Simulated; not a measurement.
**ZnCl2 (CdCl2 (3R octahedral) bulk): optical response by level**

Aim: the dielectric function of ZnCl2 (CdCl2 (3R octahedral) bulk) in the independent-particle picture, and how it depends on the functional and on the gap. Plan: HSE06 for the gap; optics with PBE on 6×6×6; optics with r2SCAN on 6×6×6; optics with PBE and scissors to the HSE06 gap on 6×6×6.

Method: plane waves, PAW; no local fields, no excitons.

1 further run of the same task is left out (it didn't finish). Runs told in other sessions of the task aren't counted.

### Step 1. The structure to begin with

Symmetry: R-3m, No. 166, trigonal system. The conventional cell has a = 3.535 Å, b = 3.535 Å, c = 17.423 Å, α = 90.00°, β = 90.00°, γ = 120.00°. Zn (site symmetry -3m) is surrounded by 6 Cl at 2.45 Å. Cl (site symmetry 3m) has 3 Zn at 2.45 Å in its first shell of neighbours.

Structure file:

```cif
data_structure
_symmetry_space_group_name_H-M 'R-3m:H'
_symmetry_Int_Tables_number 166
_cell_length_a 3.5354
_cell_length_b 3.5354
_cell_length_c 17.4231
_cell_angle_alpha 90.000
_cell_angle_beta 90.000
_cell_angle_gamma 120.000
_cell_volume 188.60
loop_
_atom_site_label
_atom_site_type_symbol
_atom_site_symmetry_multiplicity
_atom_site_Wyckoff_symbol
_atom_site_fract_x
_atom_site_fract_y
_atom_site_fract_z
_atom_site_occupancy
Zn1 Zn 3 a 0.00000 0.00000 0.00000 1
Cl1 Cl 6 c 0.33333 0.66667 0.92180 1
```

The cell was relaxed beforehand with r2SCAN+rVV10; those runs aren't shown.

### Step 2. HSE06 levels at special points

Contents of input.yaml:

```yaml
crystal:
  lattice:
    - [1.7677204186, 1.0205938595, 5.8076937894]
    - [-1.7677204186, 1.0205938595, 5.8076937894]
    - [0.0, -2.041187719, 5.8076937894]
  atoms:
    - { symbol: Zn, position: [0.0, 0.0, 0.0] }
    - { symbol: Cl, position: [0.2551370605, 0.2551370605, 0.2551370605] }
    - { symbol: Cl, position: [0.7448629395, 0.7448629395, 0.7448629395] }
kpoints:
  mp_grid: { grid: [6, 6, 6] }
  band_path:
    path:
      - [0.0, 0.0, 0.0]
      - [0.5, 0.5, 0.5]
      - [0.8127456622, 0.1872543378, 0.5]
      - [0.5, -0.1872543378, 0.1872543378]
      - [0.5, 0.0, 0.0]
      - [0.3436271689, -0.3436271689, 0.0]
      - [0.6563728311, 0.0, 0.3436271689]
      - [0.5, 0.0, 0.5]
      - [0.328125, 0.458333, 0.458333]
    npoints: 1
hamiltonian:
  xc: hse06
scf:
  occupations: { method: fixed }
  n_extra_bands: 4
output:
  forces: true
  stress: true
  eigenvalues: true
```

Run with:

```
dft run input.yaml --threads 4 --pin off --max-ram 3686MiB --backend cpu --events-out ev --progress --plain --runs-dir out
```

The log of the run (excerpt; [...] marks lines left out):

```text
Warning: output.stress: scf.convergence.dr2_threshold = 1e-7 eV (the SCF's general default) is looser than the 3e-10 eV advised for a printed stress (1e-10 eV for each atom of the cell: 3). What an SCF threshold leaves in a stress goes as its square root, and in the free energy as the [...]
Warning: output.stress: scf.exx.energy_threshold = 1e-6 eV is looser than the 3e-8 eV advised for a stress under a hybrid functional (1e-8 eV for each atom of the cell: 3). Every SCF of the exchange loop can meet its threshold on dr2 while the loop round them stops early: no threshold on [...]
Warning: RAYON_NUM_THREADS=4 ignored (pool sized by the plan → 4); use --threads N
[...]
scf.n_extra_bands = 4 over 13 filled bands (N_el = 26.0): the run solves 17 bands
[...]
Pseudopotentials: kind: paw
Pseudopotential: Zn, paw, valence charge 12, recommended cutoff 420 eV (normal), Zn.paw
Pseudopotential: Cl, paw, valence charge 7, recommended cutoff 420 eV (normal), Cl.paw
Functional definition: HSE06
[...]
davidson cushion auto → on  (no smearing: the cushion is to keep the highest requested band from converging to the state above it; pin scf.eigensolver.cushion to override)
Crystal: 3 atoms, lattice volume = 62.867 Å³
Basis set: ecut = 420 eV, 1219 PW (Γ), FFT grids on a1−a3, a2−a3, a3, exchange–correlation on 48×48×90 points (8 copies of the dense FFT grid, shifted against one another)
Bands: 17, of which v1, the nominal top of the filled ones, is band 13 counted from 1 (12 counted from 0)
Symmetry: 12 space group operations
Space group: R-3m (ITA 166), of the structure as read, at distance tolerance 4.0e-5 Å
k-points: 32 of 216
[...]
SCF 1 stopped early in 2 iterations: F = -5481.232989 eV  dr2 = 1.38e-4
[...]
Frozen-core exchange: fock
[...]
SCF 2 stopped early in 6 iterations: F = -5482.798395 eV  dr2 = 1.70e-6
[...]
hybrid outer 1: dexx = +1.330e-2 eV, tail = 4.71e-5 eV
[...]
Frozen-core exchange: fock
[...]
SCF iter   6: F=-5482.797678 eV  HF=-5482.797678 eV  |F-HF|=1.00e-11  |Δ(HF+E_count)|=  5.59e-10  Δρ=1.96e-7  dr2=5.50e-11  ethr=3.60e-12  ⟨swp⟩=3.2  Hψ=1495  notcnv=0  defer=1
[...]
hybrid outer 2: dexx = +9.552e-7 eV, tail = 1.65e-8 eV, Δε = 4.53e-3 eV (about 1.03e-4 eV left of the loop's levels), ΔF = 1.91e-3 eV/Å (tail 6.07e-4)
the search or the solves at the SCF's close seem to have found levels that the self-consistency loop had missed (the run counts 1). By its estimate they hold under 1e-12 electrons; where the run keeps them, the occupations were computed again with them
NSCF: frozen V_eff on 9 k-points
hybrid SCF converged: 2 outer / 12 inner (+2 warm-up), last move |dexx| = 9.55e-7 eV, tail = 1.65e-8 eV
Stability not checked: this state was not tested for a lower state beside it, because the functional holds exact exchange (a hybrid, or Hartree-Fock), whose exchange loop this test does not read (fock_operator; see scf.lower_state_search)
Free energy (F): -5482.797678 eV
Frozen-core exchange: fock
[...]
E sigma→0 (E₀):  -5482.797678 eV
Fermi energy:    2.306344 eV
[...]
--- Forces (eV/Å), atoms counted from 1 ---
  atom   1  Zn     0.00000000     0.00000000     0.00000000
  atom   2  Cl     0.00000000    -0.00000000     0.02908943
  atom   3  Cl     0.00000000     0.00000000    -0.02908943
[...]
--- Stress (GPa, compression-positive) ---
        1.849238       0.000000       0.000000
        0.000000       1.849238      -0.000000
       -0.000000      -0.000000       1.610905
  P = ⅓ Tr σ = 1.7698 GPa (17.698 kbar)
--- Band table (eV; the first three rows and the last of 32) ---
  k-point 0: bands = ["-13.3704", "-12.2640", "-4.2775", "-4.2775", "-4.1551", "-3.8454", "-3.8454", "-1.5740", "1.9062", "1.9062", "2.1168", "2.1865", "2.1865", "8.1574", "10.2841", "13.1004", "13.1004"]
[...]
```

Run time: 93 s. Hardware: 4 threads of Intel Xeon Platinum 8375C at 2.90GHz (Ice Lake), shared host; peak memory 2.2 GiB.

HSE06 puts the least direct gap over the mesh and the named points at 5.971 eV, and the least gap at 5.849 eV.

### Step 3. Optics, PBE

Contents of input.yaml:

```yaml
crystal:
  lattice:
    - [1.7677204186, 1.0205938595, 5.8076937894]
    - [-1.7677204186, 1.0205938595, 5.8076937894]
    - [0.0, -2.041187719, 5.8076937894]
  atoms:
    - { symbol: Zn, position: [0.0, 0.0, 0.0] }
    - { symbol: Cl, position: [0.2551370605, 0.2551370605, 0.2551370605] }
    - { symbol: Cl, position: [0.7448629395, 0.7448629395, 0.7448629395] }
kpoints:
  mp_grid: { grid: [6, 6, 6] }
hamiltonian:
  xc: pbe
scf:
  occupations: { method: fixed }
output:
  optics:
    e_range: [0, 19]
    de: 0.05
    sigma: 0.1
    bands: { spectra_wanted_up_to: 19 }
```

Run with:

```
dft run input.yaml --threads 4 --pin off --max-ram 3686MiB --backend cpu --events-out ev --progress --plain --runs-dir out
```

The log of the run:

```text
Warning: RAYON_NUM_THREADS=4 ignored (pool sized by the plan → 4); use --threads N
basis.fft_grid_basis auto: the FFT boxes are laid along the combinations [[1, 0, -1], [0, 1, -1], [0, 0, 1]] of the cell's own vectors, 3.535, 3.535 and 6.156 Å long. The dense box has 24×24×45 points. Along the cell's own vectors, as sized, it would have 45×45×45, 3.52 times as many. Of the 12 symmetry operations that the crystal satisfies within crystal.symmetry.tolerance (time reversal apart; of a slab, those that keep its plane) the dense box along the cell's own vectors carries 12, and the one as laid loses 8 of those. basis.fft_grid_basis: typed keeps the cell's own vectors: state it where this run's energies or levels are differenced outside the engine with another run's, or held beside a run that keeps those vectors.
Engine: dft, x86_64-unknown-linux-gnu
[... 3 set-up lines as earlier in the session ...]
Functional definition: PBE
  parameter kappa = 0.804
  parameter beta = 0.06672455060314922
  exchange = pbe_x(kappa = kappa, mu = beta*pi^2/3)
  correlation = pbe_c(beta = beta)
Crystal: 3 atoms, lattice volume = 62.867 Å³
Basis set: ecut = 420 eV, 1219 PW (Γ), FFT grids on a1−a3, a2−a3, a3
Bands: 17, of which v1, the nominal top of the filled ones, is band 13 counted from 1 (12 counted from 0)
[... 2 set-up lines as earlier in the session ...]
k-points: 32 of 216
Non-local potential: Zn, projectors of the file, l = 0: 2, l = 1: 2, l = 2: 3, l = 3: 1
Non-local potential: Cl, projectors of the file, l = 0: 2, l = 1: 2, l = 2: 2
PAW form: soft (Blöchl's): semilocal exchange-correlation on the pseudo side does not see the compensation charge
PAW one-centre angular grid: Zn, 590 points (default); XC on 64 Gauss nodes
PAW one-centre angular grid: Cl, 110 points (default); XC on 64 Gauss nodes
Initial density: superposition of atomic densities (neutral atoms: chi_scale 0, normalization atom), corrected by the library's trained network
Initial wavefunctions: pseudopotential atomic-orbital guess
Functional: x = pbe(κ = 0.804, μ = 0.2195149727645171), c = pbe(β = 0.06672455060314922)
SCF iter   1: F=—  HF=-5481.231601 eV  |F-HF|=—  |Δ(HF+E_count)|=         —  Δρ=1.37e-3  dr2=6.06e-4  ethr=1.77e-3  ⟨swp⟩=5.1  Hψ=2610  notcnv=0  defer=62
preconditioner: auto → none  [insulator: Δε(μ)=4.302 eV  Ē_g=12.667 eV  n_scr=16 (ndim 8)  ℏωp=23.9 eV  f_vac=0.074  ε∞_Penn≈4.6]
SCF iter   2: F=—  HF=-5481.231465 eV  |F-HF|=—  |Δ(HF+E_count)|=   1.36e-4  Δρ=4.59e-4  dr2=1.96e-4  ethr=2.33e-6  ⟨swp⟩=2.1  Hψ=1277  notcnv=0  defer=64
SCF iter   3: F=—  HF=-5481.231394 eV  |F-HF|=—  |Δ(HF+E_count)|=   7.10e-5  Δρ=3.27e-4  dr2=2.85e-5  ethr=7.53e-7  ⟨swp⟩=2.0  Hψ=914  notcnv=0  defer=63
SCF iter   4: F=—  HF=-5481.231419 eV  |F-HF|=—  |Δ(HF+E_count)|=   2.51e-5  Δρ=1.03e-4  dr2=3.55e-6  ethr=1.10e-7  ⟨swp⟩=2.3  Hψ=823  notcnv=0  defer=9
SCF iter   5: F=—  HF=-5481.231418 eV  |F-HF|=—  |Δ(HF+E_count)|=   1.25e-6  Δρ=2.04e-5  dr2=3.38e-7  ethr=1.37e-8  ⟨swp⟩=2.0  Hψ=896  notcnv=0
SCF iter   6: F=—  HF=-5481.231422 eV  |F-HF|=—  |Δ(HF+E_count)|=   4.90e-6  Δρ=7.95e-6  dr2=5.10e-8  ethr=1.30e-9  ⟨swp⟩=2.2  Hψ=776  notcnv=0
SCF iter   7: F=—  HF=-5481.231422 eV  |F-HF|=—  |Δ(HF+E_count)|=   8.66e-9  Δρ=2.37e-6  dr2=1.89e-9  ethr=1.96e-10  ⟨swp⟩=2.2  Hψ=921  notcnv=0
SCF iter   8: F=—  HF=-5481.231422 eV  |F-HF|=—  |Δ(HF+E_count)|=  9.51e-10  Δρ=4.15e-7  dr2=3.55e-11  ethr=7.25e-12  ⟨swp⟩=2.0  Hψ=761  notcnv=0
SCF iter   9: F=-5481.231422 eV  HF=-5481.231422 eV  |F-HF|=1.82e-12  |Δ(HF+E_count)|=  7.55e-11  Δρ=7.27e-8  dr2=3.95e-12  ethr=1.00e-12  ⟨swp⟩=3.9  Hψ=1852  notcnv=0
SCF 1 converged in 9 iterations: F = -5481.231422 eV  dr2 = 3.95e-12
NSCF: frozen V_eff on 32 k-points
Optics k sum: 0 of 32 k-points
[...]
NSCF: frozen V_eff on 1 k-points
NSCF: frozen V_eff on 1 k-points
NSCF: frozen V_eff on 1 k-points
output.optics: what the bands over the 41 summed would add to eps1, eps2 and the energy-loss function is held between a lower and an upper bound (8 Lanczos steps). eps1, eps2 and their loss function (loss_summed_bands) are given on every row as the summed bands alone make them. Along an axis, on a row where the two bounds hold the loss function to about 1 % of the greater of itself and 0.5 % of |1/eps|, its cell (loss_completed) is given, with the completed eps1 and eps2 that it is formed of (a cell that is left empty reads nan in the table and null in the record). The two bounds hold it so along every axis on all 381 rows up to 19.000 eV. The run works to bound the rows up to 19.000 eV and no higher ones: a peak of the loss function over that energy may be left empty with no warning. To have the run work for it, set output.optics.bands.spectra_wanted_up_to to a higher energy. perfect_screening_sum, loss_f_sum_n_eff and, beside carriers, perfect_screening_limit are those of loss_summed_bands: over the bounded function the two sums would run over rows that are not all bounded, and lack what the bands left out lay past the top of the energy grid. Bounded is said of the bands left out alone, which are those that the basis at basis.ecutwfc holds: it says nothing of that cutoff, of the k-point mesh, of what the sum inside its cells errs by (eps2_relative_error), of the factors of all_electron_strengths, nor of how far the SCF is converged. The bands left out are taken at the k-points, and what their mean over the points' cells stands off that by is in neither bound: the run's estimate of it, which the test of a row counts in, is 0.04 % of |eps| at the most among the values given; where the mean stood off by over 0.5 % the points' spread read 0.1 to 3 times that
SCF converged after 9 iterations
Free energy (F): -5481.231422 eV
Harris-Foulkes:  -5481.231422 eV  (|F-HF|=1.82e-12)
Internal energy: -5481.231422 eV  (E = F + TS)
E sigma→0 (E₀):  -5481.231422 eV
Fermi energy:    3.308151 eV
--- Per-component energies (eV) ---
  E_band       = -36.696729
  E_kinetic    = 453.703559
  E_local      = -2721.237517  (includes V_loc(G=0)·N_el)
  E_nonlocal   = 676.578157
  E_hartree    = 1124.156687
  E_xc         = -350.324393
  E_vxc        = -294.716887  (∫ρ·V_xc dr)
  E_paw        = -3151.555021  (= ΣΔE_a)
  E_vpaw       = -399.337203  (= ΣTr[D̂ρ^β])
  E_aug_tail   = -0.000196  (compensation charges beyond the density's cutoff)
  E_ewald      = -1512.552698
  E_smearing   = -0.000000  (= −TS)
  E_closure    = 0.000000  (closes the sum)
  Σ components = -5481.231422   (vs F -5481.231422, Δ=0.00e0)
--- Band table (eV; the first three rows and the last of 32) ---
  k-point 0: bands = ["-11.1276", "-10.0967", "-1.8706", "-1.7874", "-1.7874", "-1.3227", "-1.3227", "-0.1549", "2.8417", "2.8417", "3.0668", "3.2222", "3.2222", "7.6137", "9.8410", "12.4341", "12.4341"]
  k-point 1: bands = ["-10.9366", "-10.0418", "-1.7872", "-1.7441", "-1.6982", "-1.3674", "-1.3314", "-0.1461", "1.8136", "2.4623", "2.5103", "3.0600", "3.1931", "8.5033", "10.7372", "11.6617", "12.9482"]
  k-point 2: bands = ["-10.4807", "-9.9614", "-1.7423", "-1.6994", "-1.5552", "-1.3937", "-1.2843", "-0.2794", "0.5868", "1.4790", "1.9351", "2.8607", "3.0904", "8.6249", "11.0184", "12.8946", "13.4840"]
  k-point 31: bands = ["-10.9847", "-10.2945", "-1.7838", "-1.7838", "-1.6884", "-1.3225", "-1.3225", "0.4222", "1.8197", "2.7542", "2.7542", "3.2993", "3.2993", "8.6551", "9.9645", "12.6321", "12.6321"]
```

Wall time 13 s (4 threads of Intel Xeon Platinum 8375C at 2.90GHz (Ice Lake), shared host); peak memory 0.76 GiB.

From the head of optics.tsv:

```
# eps_inf(xx yy zz) = 4.132584 4.132584 3.892751
# eps_inf_bands = all
# eps_inf_summed_bands(xx yy zz) = 4.081711 4.081711 3.841730
# eps_inf_completed(xx yy zz) = 4.132584 4.132584 3.892751
# eps2_relative_error = 0.0010
# eps_inf_relative_error = 0.0038
# f_sum_n_eff(xx yy zz) = 14.598867 14.598867 14.582358 of n_electrons = 26.000000
# n_bands = 41
# n_bands_set_by = photon_energy
# valid_up_to_ev = 28.979246
# least_direct_gap_ev = 4.391525e0 at k(fractional) = 0.000000 0.000000 0.000000, k_point = 0, channel = 0, bands = 12 13 (counted from 0)
```

The dielectric function from optics.tsv (yy equals xx), one row in 10 (narrow peaks fall between the rows):

```
E (eV)  ε₂ xx  ε₂ zz  ε₁ xx  ε₁ zz
  4.35   0.00   0.00   5.58   5.17
  4.85   0.41   0.58   6.56   5.81
  5.35   1.18   1.18   7.13   6.31
  5.85   2.25   1.84   8.01   6.58
  6.35   5.04   4.10   9.52   6.95
  6.85   6.07   2.92   3.23   4.15
  7.35   7.20   4.06   4.88   5.56
  7.85   7.58   4.62   3.30   5.42
  8.35   6.37   7.79  -1.17   3.59
  8.85   3.25   5.04   0.99   2.31
  9.35   3.96   5.52   1.55   3.03
  9.85   5.01   7.22   2.14   1.93
 10.35   5.38   7.34   0.61  -2.07
 10.85   4.78   3.71  -0.36  -2.04
 11.35   4.25   2.72  -0.53  -0.85
 11.85   3.46   2.97  -1.45  -0.21
 12.35   3.02   2.91  -0.83  -0.26
 12.85   2.65   3.24  -1.41  -1.32
 13.35   2.02   2.07  -0.94  -0.96
 13.85   1.73   1.94  -0.87  -0.72
 14.35   1.55   1.70  -0.70  -0.72
 14.85   1.55   1.73  -0.79  -0.56
 15.35   1.33   1.43  -0.82  -0.80
 15.85   1.11   1.12  -0.62  -0.60
 16.35   1.01   1.17  -0.55  -0.48
 16.85   0.84   0.91  -0.51  -0.50
 17.35   0.76   0.81  -0.31  -0.34
 17.85   0.72   0.77  -0.31  -0.27
 18.35   0.58   0.71  -0.21  -0.23
 18.85   0.55   0.63  -0.09  -0.16
```

Tallest peaks of ε₂ (mean of the periodic axes): 8.0 at 6.60 eV, 7.5 at 8.05 eV, 6.7 at 10.20 eV.

[end of part 1 of 2]
